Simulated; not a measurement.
# Sr, dhcp: geometry optimisation

The calculation used DFT, RPBE, plane waves (420 eV) with PAW, scalar-relativistic. The PAW files were generated under PBE, with cores re-solved for the functional.

k-point mesh 9×9×3, Fermi-Dirac smearing 0.1 eV, no spin polarisation. Cell and atoms relax.

Starting structure:

```
Sr
1.0
     4.30253    0.00000    0.00000
    -2.15126    3.72610    0.00000
     0.00000    0.00000   14.05205
Sr
4
Direct
  0.00000 0.00000 0.00000
  0.00000 0.00000 0.50000
  0.33333 0.66667 0.25000
  0.66667 0.33333 0.75000
```

Question: What cell does the relaxation end in?

Answer: P6_3/mmc with a = 4.355 Å, c = 14.258 Å (c/a = 3.274); 58.55 Å³ per atom against 56.32 at the start (4.0 %).

Question: How much energy does the relaxation gain?

Answer: 3.2 meV per atom.

Path of the relaxation (the plane waves are chosen anew near the end, which can shift the energy a little):

```csv
step,E − E(final) (meV/atom),V (Å³/atom),P (GPa),max force (eV/Å)
0,3.24,56.319,0.46,0.000
1,1.25,57.176,0.28,0.000
2,0.03,58.553,0.01,0.000
3,0.00,58.553,0.01,0.000
```

Time and hardware: the RPBE relaxation behind this (4 atoms in its input) took 13 s (wall time) on 2 threads (processor not recorded). The program was a development build.
